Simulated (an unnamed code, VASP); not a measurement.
Two plane-wave programs on Fe

```xyz
1
Lattice="2.3905 0.0000 0.0000 0.0000 2.3905 0.0000 0.0000 0.0000 2.3905" Properties=species:S:1:pos:R:3 pbc="T T T"
Fe    0.0000    0.0000    0.0000
```

Alike in both runs: task single point; functional BLYP; k mesh 15 × 15 × 15; occupations fermi-dirac, width 0.1 eV; no spin polarisation.

|  | VASP | unnamed code |
| --- | --- | --- |
| version | VASP 6.6.1 | unnamed code |
| potentials or method | VASP PAW PBE potentials, release 64 (Fe) | plane waves (420 eV) with PAW, scalar-relativistic |
| plane-wave cutoff (eV) | 520 | 420 |
| valence electrons in the cell | 8 | 16 |

```tsv
	VASP	unnamed code	unnamed code less VASP
pressure (GPa)	-16.0	-15.9	+0.03
```

The functional is the same, so the differences come from potentials, cutoffs and numerics. The two sets of potentials don't hold the same shells in valence.

Caveats: so large a pressure means that the cell lies far from this level's equilibrium, or that cutoff or potentials fall short (VASP); the potentials were made for another functional, which shifts forces and pressure (VASP); the run has no spin polarisation. Spin polarisation is off, so any magnetic state and its effect on volume and gap are missing.

Cost of the runs:

- unnamed code: 0.62 s of wall time on 2 threads of an AMD EPYC 9R14 (Zen 4), started by `dft run input.yaml --threads 2 --pin off --max-ram 5120MiB --backend cpu --events-out ev --progress --plain --runs-dir out`.

Each time is that of a single run on a host shared with other jobs, which can slow it. A time includes anything else that the run computed. The unnamed code was a development build. These times show the scale of the cost.
